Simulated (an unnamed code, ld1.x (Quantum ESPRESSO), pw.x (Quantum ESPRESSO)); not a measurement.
**Equation-of-state test of one TM potential (hafnium)**

Hf (Z = 72), norm-conserving Troullier–Martins (Kleinman–Bylander form), made with ld1.x (Quantum ESPRESSO) 7.5 (PBEsol, scalar-relativistic). Core [Xe] 4f14, reference 5d2 6s2 6p0. Waves: 6p (bound, empty): rc 2.90 bohr; 5d (bound): rc 3.05 bohr; 6s (bound): rc 3.05 bohr. Local part: the s channel. Core correction: Bessel-smoothed model core, default radius (core density twice the valence density).

Atomic tests: cutoffs needed: 18 Ry and 21 Ry (the cutoffs (Ry, on a coarse ladder) from which the occupation-weighted sum of valence levels, in a spherical-Bessel basis at the reference potential, stays within 10 and 1 mRy of its value at 400 Ry); ghost test: no extra level below or beside the all-electron valence levels (p, d, s, f tested) (spherical-Bessel basis up to 400 Ry, 20 bohr box); largest excitation error: -301 meV (all-electron minus pseudo) for 5d1 6s0 6p0, out of 7 test configurations.

Crystal test: diamond Hf in pw.x 7.5, no spin, 8³ k-points, Fermi–Dirac smearing 0.01 Ry, cutoffs 50/200 Ry. The reference is all-electron LAPW (unnamed code) with the same functional, mesh and smearing; V0 and B0 come from Birch–Murnaghan fits to the pressures at five volumes. Errors are pseudo minus all-electron; Δ is the rms difference of the E(V) curves that follow from these fits, minima aligned, over ±6 % about the mean V0. Mesh and smearing are coarse, so the numbers serve the comparison and aren't converged zero-temperature values; the lattice is a test structure that the element need not adopt.

```csv
V (Å³/atom),P all-electron (GPa),P pseudo (GPa)
30.927,1.57,2.67
31.741,0.75,1.79
32.555,-0.01,0.96
33.369,-0.72,0.19
34.183,-1.39,-0.55
```

All-electron: a0 = 6.385 Å (V0 = 32.54 Å³/atom), B0 = 29.5 GPa.

Pseudopotential: mean pressure error (GPa): +0.97; a0 (Å): 6.452; a0 error (%): +1.05; B0 error (%): +3.8; Δ (meV/atom): 6.7. The largest radius (3.05 bohr) exceeds half the bond length (2.61 bohr), so the spheres overlap, which is one possible source of error among others. This is a poor potential for the solid.

At the middle volume, how do free energy and pressure move when the wave cutoff is lowered (ecutrho kept at four times it)?

```tsv
cutoff (Ry)	shift of F (meV/atom)	shift of P (GPa)
22	+8.3	-0.32
30	+2.1	-0.01
40	+0.3	-0.00
```

The run at the middle volume (29 k-points, 9 iterations) took about 7.8 s on one core of a shared host (Intel(R) Xeon(R) 6975P-C, 192 threads, 378 GiB, load 64).
